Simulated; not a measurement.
The calculation used DFT PBE, scalar-relativistic, plane waves, PAW. Settings: cutoff 420 eV, Γ-centred meshes spaced at most about 0.3 Å⁻¹, and about 0.25 Å⁻¹ or finer for metals (2π included), Gaussian smearing. No spin polarisation.

Each guess is relaxed in cell and atoms at zero pressure, on a coarse mesh first where it starts far from rest and then on a converged one. The steps can't lower the symmetry of the start, but it can rise. Energies are static (0 K, no zero-point motion).

Two unrelaxed guesses for ReS3:

A. (collinear spin from parallel moments)

```yaml
crystal:
  lattice:
    - [-2.24308, 2.24308, 4.41857]
    - [2.24308, -2.24308, 4.41857]
    - [2.24308, 2.24308, -4.41857]
  atoms:
    - { symbol: Re, position: [0.00000, 0.00000, 0.00000] }
    - { symbol: S, position: [0.75000, 0.25000, 0.50000] }
    - { symbol: S, position: [0.25000, 0.75000, 0.50000] }
    - { symbol: S, position: [0.50000, 0.50000, 0.00000] }
```

B. (collinear spin from parallel moments)

```yaml
crystal:
  lattice:
    - [-2.78524, 2.78524, 2.78524]
    - [2.78524, -2.78524, 2.78524]
    - [2.78524, 2.78524, -2.78524]
  atoms:
    - { symbol: Re, position: [0.00000, 0.00000, 0.00000] }
    - { symbol: S, position: [0.00000, 0.50000, 0.50000] }
    - { symbol: S, position: [0.50000, 0.00000, 0.50000] }
    - { symbol: S, position: [0.50000, 0.50000, 0.00000] }
```

**Question.** Do they relax into the same structure? If not, which is lower?

**Answer.** No. B ends lower, by 196 meV/atom. A: I4/mmm at 22.2 Å³/atom → I4/mmm at 14.1 Å³/atom; B: Im-3m at 21.6 Å³/atom → Im-3m at 14.9 Å³/atom. Counting S atoms around Re (those within 1.25 times the shortest such distance or 1.15 times the sum of covalent radii; a plus sign parts nearer from farther groups), the end of A has Re 8+4 and the end of B has Re 6. End of A. Conventional cell: a = 4.125 Å, c = 6.625 Å. Around Re lie 8 S at 2.65 Å, 4 S at 2.92 Å and 2 S at 3.31 Å; S on a site of symmetry -4m2 has 4 Re at 2.65 Å, 4 S at 2.65 Å, 4 S at 2.92 Å and 2 S at 3.31 Å; S on a site of symmetry 4/mmm is surrounded by 8 S at 2.65 Å, 4 Re at 2.92 Å and 2 Re at 3.31 Å. End of B. Conventional cell: a = 4.923 Å. Around Re lie 6 S at 2.46 Å; S is surrounded by 2 Re at 2.46 Å and 4 S at 2.46 Å.

Ends held by symmetry can be saddle points. Neither end is the lowest form computed: that has space group P6_3/mmc (No. 194) and lies 0.70 eV/atom below the better end. Even the lowest of the cells shown lies +0.59 eV/atom against the elements. Spin–orbit coupling, which can matter for Re, is left out. In Im-3m, I4/mmm an odd number of electrons in the primitive cell allows no gap without spin; a larger cell or a magnetic state could open one. Some types were kept out of the candidates beforehand, so the set may lack a known form.
